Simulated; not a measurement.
# Is this PbBrF structure a true minimum?

The structure comes from a generated guess, relaxed at this level; another structure or a mixture of phases may lie lower.

Level of theory: DFT PBE, scalar-relativistic, plane waves, PAW. Settings: cutoff 420 eV, Γ-centred mesh 6×6×4 on the computed 6-atom cell, Gaussian smearing of 0.02 eV; no spin polarisation.

The cell below (6 atoms, space group P4/nmm (No. 129)) is relaxed within its symmetry.

```xyz
6
Lattice="4.1576 0.0000 0.0000 0.0000 4.1576 0.0000 0.0000 0.0000 8.3708" Properties=species:S:1:pos:R:3 pbc="T T T"
Pb    0.0000    2.0788    1.5125
Pb    2.0788    0.0000    6.8583
Br    0.0000    2.0788    5.5479
Br    2.0788    0.0000    2.8229
F     0.0000    0.0000    0.0000
F     2.0788    2.0788    0.0000
```

For the test a repeat of it with 12 atoms (edges 4.16, 4.16, 16.74 Å) was strained at random (σ = 1.5 % a component), the atoms were moved at random (σ = 0.15 Å), and all was relaxed again on a coarse 4×4×1 mesh (in the run’s order of axes) with 0.10 eV smearing, with no symmetry imposed.

Weakly bound directions are ill-defined at this level, which has no dispersion term. Spin–orbit coupling, which can matter for Pb, is left out.

Q: What happens?

A: It returns, within 1 meV/atom of the unmoved cell on that mesh and with the same symmetry when read at 0.1 Å (P1 at 0.01 Å, so small strains and shifts remain). No instability shows in this cell; modes of other wave vectors, which need another repeat, aren't tested.

Wall time of the runs, where recorded: PBE single point (12 atoms), 15 s; PBE cell relaxation (2 runs, 6 to 12 atoms), 82 s to 3.3 min each. They ran on one thread of Intel Xeon at 2.5 GHz (Skylake/Cascade Lake). Launch command: `dft run input.yaml --threads 1 --pin off --max-ram 2560MiB --backend cpu --events-out ev --progress --plain --runs-dir out`. This isn't a like-for-like benchmark. The hosts were shared with other jobs. The program was a development build.
